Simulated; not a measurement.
**5 guesses for ZrH and where they end**

Theory: DFT PBE, scalar-relativistic, plane waves, PAW. All cells share a 420 eV cutoff and Γ-centred k meshes spaced about 0.3 Å⁻¹ or finer (0.25 for metals, 2π included). No spin polarisation in the final relaxations.

Each guess was relaxed in cell and atoms at zero pressure, within the symmetry of its start. Temperature and zero-point effects are left out. Coordination counts H atoms around Zr (those within 1.25 times the shortest such distance or 1.15 times the sum of covalent radii).

```
guess                            made from  start group  V start (Å³/atom)            end group  V end (Å³/atom)  coordination at the end  gap on mesh (eV)  E over the lowest end (meV/atom)
    1  a cell proposed by chemical analogy       P4/nmm               11.7    P4/nmm (litharge)             13.2                     Zr 4                 0                                 0
    2                          random cell         R-3m               12.2    Fm-3m (rock salt)             12.1                     Zr 6                 0                                27
    3                              BN type         Fmm2               13.0                    ?                ?                        ?                 ?                                 ?
    4                          random cell        P-43m               14.2  F-43m (zinc blende)             13.5                     Zr 4                 0                                14
    5  a cell proposed by chemical analogy        P-3m1               11.7                P-3m1             13.0                     Zr 4                 0                                 2
```

Guess 3 as it starts:

```
Zr H
1.0
     0.00000    3.88213    2.40581
     1.39015    0.00000    2.40581
     1.39015    3.88213    0.00000
Zr H
1 1
Cartesian
  1.3901 3.8821 3.2077
  1.3901 3.8821 0.0002
```

Task: Fill in the missing row: what does this guess relax into, and where does it rank?

Result: It ends in space group I4mm (No. 107), with a = 3.033 Å, c = 5.338 Å, 12.3 Å³/atom and no gap. It lies 1 meV/atom over the lowest end, within the noise of guess 1 and within the noise of guess 5. Counting H atoms around Zr, this end has Zr 5 and the lowest (guess 1) has Zr 4.

```
Zr H
1.0
    -1.51668    1.51668    2.66886
     1.51668   -1.51668    2.66886
     1.51668    1.51668   -2.66886
Zr H
1 1
Direct
  0.37265 0.37265 0.00000
  0.96065 0.96065 0.00000
```

Formation energies are uncorrected and refer to the elements' standard structures at the same level (H₂ as a molecule).

Task: Is the lowest end bound against the elements?

Result: Yes: its formation energy is −0.35 eV/atom. Whether it is stable depends on the other phases of the system, which aren't compared here.

For metals, differences of a few meV/atom aren't resolved. A magnetic state wasn't ruled out in cells without spin, among them F-43m. With hydrogen, zero-point motion can shift formation energies by some tens of meV/atom. With atoms moved at random, P4/nmm and I4mm came back. Without a clear test, and held by symmetry: P-3m1, F-43m and Fm-3m. The part of the Crystallography Open Database at hand lists ZrH in space group No. 131, which no cell shown has. Some candidate types were left out of the draw beforehand, so a known form may be missing.

Run times: 10 of the runs behind this (inputs of 2 to 8 atoms; 1 unconverged or failed) lasted 11 to 96 s of wall time each (median 19 s), on one thread of Intel Xeon Platinum 8259CL (Skylake/Cascade Lake). Launch command: `dft run input.yaml --threads 1 --pin off --max-ram 2560MiB --backend cpu --events-out ev --progress --plain --runs-dir out`. The hosts were shared, so the times are rough. The program was a development build.
